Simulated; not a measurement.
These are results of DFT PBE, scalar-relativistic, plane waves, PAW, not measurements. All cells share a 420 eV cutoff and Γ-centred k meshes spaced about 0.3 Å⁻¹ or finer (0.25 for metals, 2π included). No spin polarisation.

All energies are static (0 K, no zero-point motion).

Compare these two cells of Ga3BAs4, each relaxed at this level.

1.

```cif
data_structure
_symmetry_space_group_name_H-M 'P-43m'
_symmetry_Int_Tables_number 215
_cell_length_a 5.5112
_cell_length_b 5.5112
_cell_length_c 5.5112
_cell_angle_alpha 90.000
_cell_angle_beta 90.000
_cell_angle_gamma 90.000
_cell_volume 167.40
loop_
_atom_site_label
_atom_site_type_symbol
_atom_site_symmetry_multiplicity
_atom_site_Wyckoff_symbol
_atom_site_fract_x
_atom_site_fract_y
_atom_site_fract_z
_atom_site_occupancy
Ga1 Ga 3 c 0.00000 0.50000 0.50000 1
B1 B 1 a 0.00000 0.00000 0.00000 1
As1 As 4 e 0.77241 0.77241 0.22759 1
```

2.

```cif
data_structure
_symmetry_space_group_name_H-M 'P-4m2'
_symmetry_Int_Tables_number 115
_cell_length_a 3.8716
_cell_length_b 3.8716
_cell_length_c 22.3902
_cell_angle_alpha 90.000
_cell_angle_beta 90.000
_cell_angle_gamma 90.000
_cell_volume 335.60
loop_
_atom_site_label
_atom_site_type_symbol
_atom_site_symmetry_multiplicity
_atom_site_Wyckoff_symbol
_atom_site_fract_x
_atom_site_fract_y
_atom_site_fract_z
_atom_site_occupancy
Ga1 Ga 2 g 0.00000 0.50000 0.83280 1
Ga2 Ga 2 g 0.50000 0.00000 0.69984 1
Ga3 Ga 2 g 0.50000 0.00000 0.43338 1
B1 B 2 g 0.00000 0.50000 0.04993 1
As1 As 1 a 0.00000 0.00000 0.00000 1
As2 As 2 f 0.50000 0.50000 0.90018 1
As3 As 2 e 0.00000 0.00000 0.76650 1
As4 As 2 f 0.50000 0.50000 0.63326 1
As5 As 1 d 0.00000 0.00000 0.50000 1
```

Problem. Which is lower in energy, and by how much?

Solution. Cell 1 is lower, by 14 meV/atom. Cell 1 has Ga and B ordered on zinc blende sites, space group P-43m (No. 215), 20.9 Å³/atom and a gap of 0.54 eV on its mesh; cell 2 has Ga and B ordered on zinc blende sites, space group P-4m2 (No. 115), 21.0 Å³/atom and a gap of 0.16 eV. In cell 1, Ga has 4 As at 2.47 Å; B has 4 As at 2.17 Å; As has 1 B at 2.17 Å and 3 Ga at 2.47 Å. In cell 2, around Ga on its first site lie 4 As at 2.44–2.45 Å; B is surrounded by 4 As at 2.23–2.24 Å; As on a site of symmetry -4m2 is surrounded by 4 B at 2.24 Å; 6 more sites not described. Both come from trial cells of a structure search, whose lowest cell (Pmn2_1, 20.8 Å³/atom) lies 44 meV/atom below the lower of the two.

Kohn–Sham gaps at this level usually fall short of measured ones. Small gaps are read on the mesh alone, and bands can cross between its points. With atoms moved at random, cell 1 came back. Cell 2 had no clear such test and can be a saddle point. Some structure types and database cells were kept out of the candidates from the start, so a known form may be missing.

Time and hardware: 3 of the runs behind this (PBE cell relaxation; inputs of 8 to 16 atoms) took 61 s to 13 min of wall time each, on one thread of Intel Xeon 6975P-C (Granite Rapids). Launch command: `dft run input.yaml --threads 1 --pin off --max-ram 2560MiB --backend cpu --events-out ev --progress --plain --runs-dir out`. The hosts were shared, and the program was a development build.
